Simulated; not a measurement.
Theory: DFT PBE, scalar-relativistic, plane waves, PAW. Settings: cutoff 420 eV, Γ-centred meshes spaced at most about 0.3 Å⁻¹, and about 0.25 Å⁻¹ or finer for metals (2π included), Gaussian smearing. No spin polarisation.

Each guess is relaxed in cell and atoms at zero pressure, on a coarse mesh first where it starts far from rest and then on a converged one. The steps can't lower the symmetry of the start, but it can rise. Energies are static (0 K, no zero-point motion).

Two unrelaxed guesses for Si4Cl:

A.

```xyz
5
Lattice="4.4969 0.0000 0.0000 0.0000 4.4969 0.0000 0.0000 0.0000 4.4969" Properties=species:S:1:pos:R:3 pbc="T T T"
Si    0.0000    0.0000    0.0000
Si    2.2484    2.2484    0.0000
Si    2.2484    0.0000    2.2484
Si    0.0000    2.2484    2.2484
Cl    2.2484    2.2484    2.2484
```

B.

```xyz
5
Lattice="3.5783 -3.8065 0.0000 3.5783 3.8065 0.0000 0.0000 0.0000 3.1838" Properties=species:S:1:pos:R:3 pbc="T T T"
Si    2.0015    0.0000    0.0000
Si    3.5783    2.4243    1.5919
Si    3.5783   -2.4243    1.5919
Si    5.1550    0.0000    0.0000
Cl    0.0000    0.0000    0.0000
```

Question: Which guess leads to the lower structure, and by how much?

Answer: B ends lower, by 0.93 eV/atom. A: Pm-3m at 18.2 Å³/atom → Pm-3m at 21.2 Å³/atom; B: Cmmm at 17.3 Å³/atom → Cmmm at 24.3 Å³/atom. Counting Si atoms around Cl (those within 1.25 times the shortest such distance or 1.15 times the sum of covalent radii), the end of A has Cl 6 and the end of B has Cl 2. The end of B holds Si–Si chains (shortest 2.51 Å); in the end of A the shortest Si–Si distance is 3.35 Å. End of A. Conventional cell: a = 4.735 Å. Si on a site of symmetry m-3m has 12 Si at 3.35 Å (long contacts); Si on a site of symmetry 4/mmm has 2 Cl at 2.37 Å and 12 Si at 3.35 Å; Cl has 6 Si at 2.37 Å. End of B. Conventional cell: a = 7.496 Å, b = 9.781 Å, c = 3.312 Å. Si on a site of symmetry 2mm has 1 Cl at 2.41 Å, 4 Si at 2.51 Å and 1 Si at 2.69 Å; Si on a site of symmetry m2m is surrounded by 5 Si at 2.51–2.66 Å; around Cl lie 2 Si at 2.41 Å.

Ends held by symmetry can be saddle points. Neither end is the lowest form computed: that has space group P-1 (No. 2) and lies 0.35 eV/atom below the better end. Even the lowest of the cells shown lies +0.42 eV/atom against the elements. Weakly bound directions are ill-defined at this level, which has no dispersion term (Cmmm), and this can change margins and order among such cells. Some structure types and database cells were kept out of the candidates from the start, so a known form may be missing.
